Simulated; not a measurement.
## Energy, volume and coordination in LuSc

Method: DFT PBE, scalar-relativistic, plane waves, PAW. All cells share a 420 eV cutoff and Γ-centred k meshes spaced at most about 0.3 Å⁻¹ (about 0.25 or finer for metals, 2π included). No spin polarisation.

These are static total energies at zero pressure. Rows are sorted by volume; energies count from the lowest form computed. Coordination counts all near atoms (those within 1.25 times the shortest distance at each site; a plus sign parts nearer from farther groups).

| row | form | source | atoms | coordination | V (Å³/atom) | gap on mesh (eV) | ΔE (meV/atom) |
| --- | --- | --- | --- | --- | --- | --- | --- |
| 1 | CuPt (L1_1) type, R-3m | invented | 2 | Lu 12, Sc 12 | 26.7 | 0 | ? |
| 2 | CuAu (L1_0) type, P4/mmm | invented | 2 | Lu 12, Sc 12 | 26.8 | 0 | 45 |
| 3 | AuCd (B19) type, Pmma | invented | 4 | Lu 12, Sc 12 | 26.8 | 0 | 0 |
| 4 | P-6m2 | invented | 2 | Lu 12, Sc 12 | 26.9 | 0 | 5 |
| 5 | tetragonally distorted caesium chloride type, P4/mmm | invented | 2 | Lu 8+6, Sc 8+6 | 27.0 | 0 | 107 |
| 6 | NaTl (B32) type, Fd-3m | invented | 4 | Lu 8+6, Sc 8+6 | 27.2 | 0 | 123 |

The cell of row 1:

```cif
data_structure
_symmetry_space_group_name_H-M 'R-3m:H'
_symmetry_Int_Tables_number 166
_cell_length_a 3.3650
_cell_length_b 3.3650
_cell_length_c 16.3606
_cell_angle_alpha 90.000
_cell_angle_beta 90.000
_cell_angle_gamma 120.000
_cell_volume 160.43
loop_
_atom_site_label
_atom_site_type_symbol
_atom_site_symmetry_multiplicity
_atom_site_Wyckoff_symbol
_atom_site_fract_x
_atom_site_fract_y
_atom_site_fract_z
_atom_site_occupancy
Lu1 Lu 3 a 0.00000 0.00000 0.00000 1
Sc1 Sc 3 b 0.66667 0.33333 0.83333 1
```

Problem. How far above the lowest form does the open row lie?

Solution. 47 meV/atom, which puts it level, within the accuracy, with row 2 and below row 5. Counting all near atoms, row 1 and the lowest form (row 3) both have Lu 12, Sc 12.

An observed structure of this formula, if there is one, may be missing.

For metals, differences of a few meV/atom aren't resolved. Cells relaxed within their symmetry can be saddle points. Some types were kept out of the candidates beforehand, so the set may lack a known form.
